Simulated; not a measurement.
**ZnSnN2: the cell at several levels of theory**

How does the equilibrium cell of ZnSnN2, ordered on the zincblende lattice (Pmn2_1) with 8 atoms a cell depend on the functional? It is relaxed with PBE and r2SCAN. This is a trial cell built on a prototype, not taken from a measured structure, and it needn't be the compound's ground state.

The runs shown are made with an electronic-structure code. PAW datasets, plane waves, zero pressure. Computed, not measured; no magnetism was allowed, and the structure may never have been made.

### 1 Starting point

This is the cell as the run starts from it, not yet at rest; its lengths are not the crystal's.

The symmetry is Pmn2_1 (No. 31, orthorhombic); a = 3.109 Å, b = 6.218 Å, c = 4.397 Å in the conventional setting, 10.62 Å³ an atom. Zn has 4 N at 1.90 Å; N has 3 Zn at 1.90 Å and 1 Sn at 1.90 Å; Sn has 4 N at 1.90 Å; N has 3 Sn at 1.90 Å and 1 Zn at 1.90 Å.

The structure in full:

```cif
data_structure
_symmetry_space_group_name_H-M 'P 1'
_symmetry_Int_Tables_number 1
_cell_length_a 3.1090
_cell_length_b 6.2179
_cell_length_c 4.3968
_cell_angle_alpha 90.000
_cell_angle_beta 90.000
_cell_angle_gamma 90.000
_cell_volume 85.00
loop_
_atom_site_label
_atom_site_type_symbol
_atom_site_fract_x
_atom_site_fract_y
_atom_site_fract_z
_atom_site_occupancy
Zn1 Zn 0.00000 0.62500 0.00000 1
N1 N 0.50000 0.62500 0.75000 1
Zn2 Zn 0.50000 0.37500 0.50000 1
N2 N 0.00000 0.37500 0.25000 1
Sn1 Sn 0.00000 0.12500 0.00000 1
N3 N 0.50000 0.12500 0.75000 1
Sn2 Sn 0.50000 0.87500 0.50000 1
N4 N 0.00000 0.87500 0.25000 1
```

### 2 PBE: cell and atoms

File input.yaml:

```yaml
crystal:
  lattice:
    - [3.1089740312, 0.0, 0.0]
    - [0.0, 6.2179480624, 0.0]
    - [0.0, 0.0, 4.39675324]
  atoms:
    - { symbol: Zn, position: [0.0, 0.625, 0.0] }
    - { symbol: "N", position: [0.5, 0.625, 0.75] }
    - { symbol: Zn, position: [0.5, 0.375, 0.5] }
    - { symbol: "N", position: [0.0, 0.375, 0.25] }
    - { symbol: Sn, position: [0.0, 0.125, 0.0] }
    - { symbol: "N", position: [0.5, 0.125, 0.75] }
    - { symbol: Sn, position: [0.5, 0.875, 0.5] }
    - { symbol: "N", position: [0.0, 0.875, 0.25] }
kpoints:
  mp_grid: { grid: [8, 4, 6] }
hamiltonian:
  xc: pbe
scf:
  occupations: { method: fermi_dirac, width: 0.02 }
relax:
  f_tol: 0.005
  cell: {}
output:
  write_density: true
  write_potential: true
  elf: true
  volumetric_format: npy
```

Launch:

```console
$ dft run input.yaml --threads 2 --pin off --max-ram 20275MiB --backend cpu --events-out ev --progress --plain --runs-dir out
```

The program printed:

```text
Engine: dft, x86_64-unknown-linux-gnu
Pseudopotentials: kind: paw
Pseudopotential: Zn, paw, valence charge 12, recommended cutoff 420 eV (normal), Zn.paw
Pseudopotential: N, paw, valence charge 5, recommended cutoff 420 eV (normal), N.paw
Pseudopotential: Sn, paw, valence charge 14, recommended cutoff 420 eV (normal), Sn.paw
Functional definition: PBE
  parameter kappa = 0.804
  parameter beta = 0.06672455060314922
  exchange = pbe_x(kappa = kappa, mu = beta*pi^2/3)
  correlation = pbe_c(beta = beta)
Crystal: 8 atoms, lattice volume = 84.996 Å³
Basis set: ecut = 420 eV, 1649 PW (Γ), exchange–correlation on 48×90×60 points (8 copies of the dense FFT grid, shifted against one another)
Bands: 44, of which v1, the nominal top of the filled ones, is band 36 counted from 1 (35 counted from 0)
Symmetry: 4 space group operations
Space group: Pmn21 (ITA 31), of the structure as read, at distance tolerance 4.4e-5 Å
k-points: 60 of 192 (time reversal used)
Non-local potential: Zn, projectors of the file, l = 0: 2, l = 1: 2, l = 2: 3, l = 3: 1
Non-local potential: N, projectors of the file, l = 0: 2, l = 1: 2, l = 2: 1
Non-local potential: Sn, projectors of the file, l = 0: 2, l = 1: 2, l = 2: 2, l = 3: 2
PAW form: soft (Blöchl's): semilocal exchange-correlation on the pseudo side does not see the compensation charge
PAW one-centre angular grid: Zn, 590 points (default); XC on 64 Gauss nodes
PAW one-centre angular grid: N, 110 points (default); XC on 64 Gauss nodes
PAW one-centre angular grid: Sn, 590 points (default); XC on 64 Gauss nodes
Initial density: superposition of atomic densities (neutral atoms: chi_scale 0, normalization atom), corrected by the library's trained network
Initial wavefunctions: pseudopotential atomic-orbital guess
Functional: x = pbe(κ = 0.804, μ = 0.2195149727645171), c = pbe(β = 0.06672455060314922)
SCF iter   1: F=—  HF=-20216.158042 eV  |F-HF|=—  |Δ(HF+E_count)|=         —  Δρ=3.39e-3  dr2=7.49e-3  ethr=1.77e-3  ⟨swp⟩=7.3  Hψ=13200  notcnv=0  defer=3
preconditioner: auto → Kerker (q_TF=auto, 2.654 Å⁻¹)  [metal: Δε(μ)=0.034 eV  Ē_g=16.721 eV  σ=0.020 eV  W_gap=0.37  n_scr=24 (ndim 8)  ℏωp=34.2 eV  f_vac=0.000  D(μ)=0.31/eV (n_scr^D=0)]
SCF iter   2: F=—  HF=-20216.159271 eV  |F-HF|=—  |Δ(HF+E_count)|=   1.23e-3  Δρ=1.73e-3  dr2=1.93e-3  ethr=1.04e-5  ⟨swp⟩=2.1  Hψ=5436  notcnv=0  defer=190
SCF iter   3: F=—  HF=-20216.159462 eV  |F-HF|=—  |Δ(HF+E_count)|=   1.90e-4  Δρ=9.98e-4  dr2=7.44e-4  ethr=2.68e-6  ⟨swp⟩=2.0  Hψ=3842  notcnv=0  defer=190
SCF iter   4: F=—  HF=-20216.159352 eV  |F-HF|=—  |Δ(HF+E_count)|=   1.10e-4  Δρ=3.32e-4  dr2=1.72e-4  ethr=1.03e-6  ⟨swp⟩=2.0  Hψ=3695  notcnv=0  defer=190
SCF iter   5: F=—  HF=-20216.159337 eV  |F-HF|=—  |Δ(HF+E_count)|=   1.42e-5  Δρ=1.70e-4  dr2=4.85e-5  ethr=2.39e-7  ⟨swp⟩=2.2  Hψ=3825  notcnv=0  defer=190
SCF iter   6: F=—  HF=-20216.159404 eV  |F-HF|=—  |Δ(HF+E_count)|=   6.62e-5  Δρ=5.52e-5  dr2=6.68e-6  ethr=6.74e-8  ⟨swp⟩=2.6  Hψ=3915  notcnv=0  defer=190
SCF iter   7: F=—  HF=-20216.159403 eV  |F-HF|=—  |Δ(HF+E_count)|=   8.95e-7  Δρ=2.63e-5  dr2=1.20e-6  ethr=9.27e-9  ⟨swp⟩=2.3  Hψ=3888  notcnv=0  defer=190
SCF iter   8: F=—  HF=-20216.159403 eV  |F-HF|=—  |Δ(HF+E_count)|=   2.55e-8  Δρ=9.46e-6  dr2=1.48e-7  ethr=1.67e-9  ⟨swp⟩=2.4  Hψ=3579  notcnv=0  defer=190
SCF iter   9: F=-20216.159403 eV  HF=-20216.159403 eV  |F-HF|=7.04e-9  |Δ(HF+E_count)|=   2.56e-8  Δρ=3.81e-6  dr2=1.88e-8  ethr=1.39e-10  ⟨swp⟩=9.4  Hψ=17414  notcnv=0
SCF 1 converged in 9 iterations: F = -20216.159403 eV  dr2 = 1.88e-8
relax step   1: F+E_penalty+E_count = -20216.15940258 eV  Δ(F+E_penalty+E_count) = +0.000e0 eV  max|allowed force component| = 3.173e0 eV/Å  Δτ_max = 0.0000 Å  P = +71.878 GPa  Ω = 84.996 Å³  (9 SCF iters, dr2 threshold 1.00e-7 eV, accepted)
[... from here on, the SCF cycles and remarks between the steps are left out ...]
relax step   2: F+E_penalty+E_count = -20220.15476976 eV  Δ(F+E_penalty+E_count) = -3.995e0 eV  max|allowed force component| = 1.034e0 eV/Å  Δτ_max = 0.0764 Å  P = +25.076 GPa  Ω = 97.227 Å³  energy of the carried Pulay correction = -5.131e-2 eV  (10 SCF iters, dr2 threshold 8.00e-7 eV, accepted)
relax step   3: F+E_penalty+E_count = -20221.01493119 eV  Δ(F+E_penalty+E_count) = -8.602e-1 eV  max|allowed force component| = 3.288e-1 eV/Å  Δτ_max = 0.0468 Å  P = +6.670 GPa  Ω = 105.633 Å³  energy of the carried Pulay correction = -8.278e-2 eV  (10 SCF iters, dr2 threshold 8.00e-7 eV, accepted)
relax step   4: F+E_penalty+E_count = -20221.10643463 eV  Δ(F+E_penalty+E_count) = -9.150e-2 eV  max|allowed force component| = 2.270e-1 eV/Å  Δτ_max = 0.0228 Å  P = +0.988 GPa  Ω = 109.308 Å³  energy of the carried Pulay correction = -9.569e-2 eV  (9 SCF iters, dr2 threshold 8.00e-7 eV, accepted)
relax step   5: F+E_penalty+E_count = -20221.11027902 eV  Δ(F+E_penalty+E_count) = -3.844e-3 eV  max|allowed force component| = 2.630e-1 eV/Å  Δτ_max = 0.0605 Å  P = +1.320 GPa  Ω = 109.287 Å³  energy of the carried Pulay correction = -9.562e-2 eV  (7 SCF iters, dr2 threshold 8.00e-7 eV, accepted)
relax step   6: F+E_penalty+E_count = -20221.12180661 eV  Δ(F+E_penalty+E_count) = -1.153e-2 eV  max|allowed force component| = 5.606e-2 eV/Å  Δτ_max = 0.0201 Å  P = +0.055 GPa  Ω = 110.276 Å³  energy of the carried Pulay correction = -9.902e-2 eV  (7 SCF iters, dr2 threshold 8.00e-7 eV, accepted)
relax step   7: F+E_penalty+E_count = -20221.12220649 eV  Δ(F+E_penalty+E_count) = -3.999e-4 eV  max|allowed force component| = 2.837e-2 eV/Å  Δτ_max = 0.0075 Å  P = -0.012 GPa  Ω = 110.353 Å³  energy of the carried Pulay correction = -9.928e-2 eV  (6 SCF iters, dr2 threshold 1.96e-7 eV, accepted)
relax step   8: F+E_penalty+E_count = -20221.12227078 eV  Δ(F+E_penalty+E_count) = -6.428e-5 eV  max|allowed force component| = 8.026e-3 eV/Å  Δτ_max = 0.0019 Å  P = +0.007 GPa  Ω = 110.356 Å³  energy of the carried Pulay correction = -9.929e-2 eV  (6 SCF iters, dr2 threshold 5.03e-8 eV, accepted)
relax step   9: F+E_penalty+E_count = -20221.12226539 eV  Δ(F+E_penalty+E_count) = +5.382e-6 eV  max|allowed force component| = 4.940e-3 eV/Å  Δτ_max = 0.0009 Å  P = -0.008 GPa  Ω = 110.360 Å³  energy of the carried Pulay correction = -9.930e-2 eV  (7 SCF iters, dr2 threshold 4.03e-9 eV, accepted)
relax step  10: F+E_penalty+E_count = -20221.37751928 eV  Δ(F+E_penalty+E_count) = -2.553e-1 eV  max|allowed force component| = 2.585e-2 eV/Å  Δτ_max = 0.0000 Å  P = +2.348 GPa  Ω = 110.360 Å³  stress off target by 2.50e0 GPa  SCF on the basis re-selected at this cell (its energy is not comparable with the rows above)  (8 SCF iters)
relax step  11: F+E_penalty+E_count = -20221.38663043 eV  Δ(F+E_penalty+E_count) = -9.111e-3 eV  max|allowed force component| = 1.111e-2 eV/Å  Δτ_max = 0.0073 Å  P = +0.191 GPa  Ω = 112.220 Å³  energy of the carried Pulay correction = -5.616e-3 eV  (6 SCF iters, dr2 threshold 8.00e-7 eV, accepted)
relax step  12: F+E_penalty+E_count = -20221.38617725 eV  Δ(F+E_penalty+E_count) = +4.532e-4 eV  max|allowed force component| = 1.970e-3 eV/Å  Δτ_max = 0.0013 Å  P = -0.020 GPa  Ω = 112.420 Å³  energy of the carried Pulay correction = -6.246e-3 eV  (6 SCF iters, dr2 threshold 2.34e-7 eV, accepted)
relax step  13: F+E_penalty+E_count = -20221.39254533 eV  Δ(F+E_penalty+E_count) = -6.368e-3 eV  max|allowed force component| = 1.877e-3 eV/Å  Δτ_max = 0.0000 Å  P = -0.012 GPa  Ω = 112.420 Å³  stress off target by 3.09e-2 GPa  SCF on the basis re-selected at this cell (its energy is not comparable with the rows above)  (6 SCF iters)
basis re-selected at this cell: Δ(F+E_penalty+E_count) = -6.368e-3 eV, ΔP = +0.008 GPa vs the last step (what re-selecting the basis moved, of the pressure what is left beyond the Pulay correction that the steps carried, after the strain that the cell walked since its last selection, with what the two solves' SCF thresholds leave and, on support functions, any second-order correction that the steps lacked; it is no measure of the basis error at this ecutwfc). This SCF's stress stands 3.09e-2 GPa from its target on what of the cell is left free (relax.cell.stress_tol is 5.00e-2 GPa) and its largest allowed force component is 1.88e-3 eV/Å (relax.f_tol is 5.00e-3 eV/Å): within both
SCF converged after 6 iterations
Free energy (F): -20221.392545 eV
Harris-Foulkes:  -20221.392545 eV  (|F-HF|=7.24e-10)
Internal energy: -20221.392113 eV  (E = F + TS)
E sigma→0 (E₀):  -20221.392329 eV
Entropy (-TS):   -0.000432 eV (-0.054 meV/atom)
Fermi energy:    9.843514 eV
--- Per-component energies (eV) ---
  E_band       = -41.019200
  E_kinetic    = 1150.697250
  E_local      = -5780.005132  (includes V_loc(G=0)·N_el)
  E_nonlocal   = 1352.837785
  E_hartree    = 2715.934611
  E_xc         = -1273.968361
  E_vxc        = -595.015340  (∫ρ·V_xc dr)
  E_paw        = -12450.472703  (= ΣΔE_a)
  E_vpaw       = -1601.402875  (= ΣTr[D̂ρ^β])
  E_aug_tail   = -0.000328  (compensation charges beyond the density's cutoff)
  E_ewald      = -5936.415235
  E_smearing   = -0.000432  (= −TS)
  E_closure    = 0.000000  (closes the sum)
  Σ components = -20221.392545   (vs F -20221.392545, Δ=0.00e0)
--- Forces (eV/Å), atoms counted from 1 ---
  atom   1  Zn    -0.00000000    -0.00032813    -0.00136910
  atom   2  N     -0.00000000    -0.00075582    -0.00068902
  atom   3  Zn    -0.00000000     0.00032813    -0.00136910
  atom   4  N     -0.00000000     0.00075582    -0.00068902
  atom   5  Sn     0.00000000    -0.00187669     0.00168863
  atom   6  N     -0.00000000     0.00048816     0.00036921
  atom   7  Sn     0.00000000     0.00187669     0.00168863
  atom   8  N      0.00000000    -0.00048816     0.00036921
  max |Σ_I F_I| component: 5.46e-7 eV/Å
--- Stress (GPa, compression-positive) ---
        0.002989       0.000000      -0.000000
        0.000000      -0.008896       0.000000
       -0.000000       0.000000      -0.030936
  P = ⅓ Tr σ = -0.0123 GPa (-0.123 kbar)
--- Band table (eV; the first three rows and the last of 60) ---
  k-point 0: bands = ["-12.1122", "-11.9852", "-11.9626", "-11.8979", "-11.8608", "-11.8215", "-11.8070", "-11.7578", "-11.7417", "-11.7184", "-6.4580", "-4.5711", "-4.1164", "-3.7138", "2.0039", "3.4548", "3.6533", "3.6734", "3.6787", "4.0617", "4.0656", "4.2635", "4.3041", "4.3513", "4.3685", "4.8396", "5.3952", "5.7478", "6.0013", "6.7127", "7.1535", "7.3608", "8.5965", "8.9969", "9.1678", "9.3113", "9.7937", "11.5959", "13.0599", "14.1668", "14.9814", "15.1723", "16.3893", "16.9392"]
[... 3 lines left out ...]
--- Relaxed structure (11 steps of the walk, 11 accepted, 2 SCFs on fresh bases) ---
  F+E_penalty+E_count = -20221.39254533 eV   max|allowed force component| = 1.877e-3 eV/Å   (the final SCF, on the basis selected at the relaxed cell)
  cell:  # Å, volume = 112.4202 Å³
    - [3.428069784957221, 0.0, 0.0]
    - [0.0, 6.860965358555773, 0.0]
    - [0.0, 0.0, 4.779797226114896]
  atoms:
    - { symbol: Zn, position: [5.226815580539e-35, 0.6101760804523232, -0.013808687746990761] }
    - { symbol: N, position: [0.5, 0.6184337169222521, 0.7567838429155573] }
    - { symbol: Zn, position: [0.5, 0.389823919547677, 0.48619131225300927] }
    - { symbol: N, position: [-2.516614909148407e-35, 0.38156628307774804, 0.2567838429155573] }
    - { symbol: Sn, position: [-9.679288112109259e-36, 0.14187749475176165, 0.008857869576840878] }
    - { symbol: N, position: [0.5, 0.12228398056198636, 0.7481669752545929] }
    - { symbol: Sn, position: [0.5, 0.8581225052482384, 0.5088578695768411] }
    - { symbol: N, position: [-9.679288112109259e-36, 0.8777160194380137, 0.24816697525459275] }
```

It took 1.9 min on 2 threads of AMD EPYC 7R13 (Zen 3), shared host; peak memory 0.77 GiB.

The path of the relaxation:

| step | energy change (meV/atom) | largest force (eV/Å) | pressure (GPa) | volume (Å³/atom) |
| --- | --- | --- | --- | --- |
| 1 | 0.0 | 3.1735 | 71.88 | 10.624 |
| 2 | -499.4 | 1.0336 | 25.08 | 12.153 |
| 3 | -606.9 | 0.3288 | 6.67 | 13.204 |
| 4 | -618.4 | 0.2270 | 0.99 | 13.664 |
| 5 | -618.9 | 0.2630 | 1.32 | 13.661 |
| 6 | -620.3 | 0.0561 | 0.05 | 13.785 |
| 7 | -620.4 | 0.0284 | -0.01 | 13.794 |
| 8 | -620.4 | 0.0080 | 0.01 | 13.794 |
| 9 | -620.4 | 0.0049 | -0.01 | 13.795 |
| 10 | -652.3 | 0.0259 | 2.35 | 13.795 |
| 11 | -653.4 | 0.0111 | 0.19 | 14.027 |
| 12 | -653.3 | 0.0020 | -0.02 | 14.053 |
| 13 | -654.1 | 0.0019 | -0.01 | 14.053 |

Steps 10, 13 solve the same cell on a plane-wave basis chosen anew, so the energy can jump there without a move.

The table lists every geometry solved, with passes on a fresh basis, whose energies don't compare exactly with the rows above.

|  | before | after | change |
| --- | --- | --- | --- |
| a (Å) | 3.109 | 3.428 | +10.26 % |
| b (Å) | 6.218 | 6.861 | +10.34 % |
| c (Å) | 4.397 | 4.780 | +8.71 % |
| volume (Å³/atom) | 10.624 | 14.053 | +32.27 % |
| shortest distance (Å) | 1.904 | 2.027 | +6.47 % |
| space group | Pmn2_1 | Pmn2_1 | same |

Density in a lattice plane of the grid's cell (edges 6.86 and 4.78 Å, at 0.000 of the third edge), which holds Zn and N and Sn.

Values in e/Å³, 8 rows by 12 columns:
```
 0.23  1.52  2.38  0.51  0.11  0.09  0.42  2.57  1.48  0.21  0.06  0.07
 0.08  0.16  0.18  0.09  0.04  0.04  0.09  0.15  0.16  0.09  0.05  0.05
 0.05  0.05  0.05  0.04  0.05  0.05  0.04  0.06  0.06  0.06  0.07  0.07
 0.09  0.03  0.03  0.07  0.18  0.19  0.08  0.03  0.03  0.09  0.20  0.21
 0.30  0.08  0.07  0.27  1.27  1.41  0.32  0.06  0.06  0.26  1.14  1.25
 0.73  0.26  0.28  0.65  2.96  3.43  0.77  0.17  0.14  0.60  3.41  3.43
 0.64  2.17  3.54  0.92  1.14  1.24  0.61  1.14  0.80  0.43  1.28  1.38
 0.53  7.88 14.14  1.80  0.28  0.24  0.97 29.21 10.85  0.40  0.16  0.23
```
Columns run along the first of these edges and rows up along the second, over one cell in 12 and 8 even steps from the bottom left corner. Atoms in the plane (fractional): Zn at (0.61, 0.99), N at (0.38, 0.26), Sn at (0.14, 0.01), N at (0.88, 0.25).

ELF in the same plane.

Values, 8 rows by 12 columns:
```
0.22 0.24 0.18 0.29 0.17 0.13 0.21 0.06 0.11 0.18 0.08 0.08
0.10 0.17 0.17 0.12 0.05 0.05 0.10 0.13 0.14 0.12 0.06 0.05
0.04 0.04 0.03 0.03 0.05 0.05 0.03 0.04 0.05 0.06 0.09 0.09
0.16 0.02 0.02 0.14 0.42 0.38 0.11 0.02 0.02 0.10 0.34 0.40
0.57 0.11 0.10 0.54 0.82 0.80 0.57 0.08 0.06 0.48 0.77 0.79
0.76 0.22 0.23 0.66 0.41 0.34 0.76 0.18 0.14 0.75 0.49 0.33
0.41 0.17 0.11 0.30 0.77 0.82 0.35 0.11 0.14 0.36 0.86 0.83
0.24 0.02 0.00 0.22 0.37 0.32 0.14 0.00 0.01 0.15 0.34 0.38
```
Columns run along the first of these edges and rows up along the second, over one cell in 12 and 8 even steps from the bottom left corner. Atoms in the plane (fractional): Zn at (0.61, 0.99), N at (0.38, 0.26), Sn at (0.14, 0.01), N at (0.88, 0.25).

Both are smooth fields of the valence electrons: close to the nuclei they are not physical.

The highest ELF values outside the cores: 0.88 in the shell around N, 0.7 Å from N; 0.86 on the N–Zn line, 0.7 Å from N.

(Part 1 of 2 ends here.)
